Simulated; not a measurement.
Theory: DFT PBE, scalar-relativistic, plane waves, PAW. Settings: cutoff 420 eV, Γ-centred meshes spaced at most about 0.3 Å⁻¹, and about 0.25 Å⁻¹ or finer for metals (2π included), Gaussian smearing. Spin is collinear in cells that carry moments; the others ran without spin or lost their moments.

Each guess is relaxed in cell and atoms at zero pressure, on a coarse mesh first where it starts far from rest and then on a converged one. The steps can't lower the symmetry of the start, but it can rise. Energies are static (0 K, no zero-point motion).

Two unrelaxed guesses for LuTi3F:

Guess 1. (collinear spin from parallel moments)

```
Lu Ti F
1.0
     2.72383   -3.01753    0.00000
     2.72383    3.01753    0.00000
     0.00000    0.00000    3.83704
Lu Ti F
1 3 1
Cartesian
  0.0000 0.0000 0.0000
  0.0000 0.0000 1.9185
  1.3619 1.5088 0.0000
  1.3619 -1.5088 0.0000
  2.7238 0.0000 1.9185
```

Guess 2. (collinear spin from parallel moments)

```
Lu Ti F
1.0
     4.26865    0.00000    0.00000
     0.00000    4.26865    0.00000
     0.00000    0.00000    4.26865
Lu Ti F
1 3 1
Direct
  0.00000 0.00000 0.00000
  0.50000 0.00000 0.50000
  0.00000 0.50000 0.50000
  0.50000 0.50000 0.00000
  0.50000 0.50000 0.50000
```

Question: Do they relax into the same structure? If not, which is lower?

Answer: No. Guess 2 ends lower, by 1.14 eV/atom. Guess 1: Cmmm at 12.6 Å³/atom → Cmmm at 26.5 Å³/atom; Guess 2: Pm-3m at 15.6 Å³/atom → Pm-3m (antiperovskite type) at 17.1 Å³/atom. Counting Lu or Ti atoms around F (for each partner element, those within 1.25 times its shortest distance or 1.15 times the sum of covalent radii, where it is the nearest in units of that sum or under 1.3), the end of guess 1 has F 2 and the end of guess 2 has F 6. End of guess 1. Conventional cell: a = 4.187 Å, b = 11.210 Å, c = 5.652 Å. Lu has 6 Ti at 2.83–2.99 Å and 4 F at 3.52 Å; Ti on a site of symmetry 2/m has 2 Ti at 2.09 Å and 2 Lu at 2.99 Å; F has 2 Ti at 2.09 Å and 4 Lu at 3.52 Å; 1 more site not described. End of guess 2. Conventional cell: a = 4.402 Å. Lu is surrounded by 12 Ti at 3.11 Å; Ti has 2 F at 2.20 Å, 4 Lu at 3.11 Å and 8 Ti at 3.11 Å; F is surrounded by 6 Ti at 2.20 Å.

Ends held by symmetry can be saddle points. Another magnetic order may lie lower.
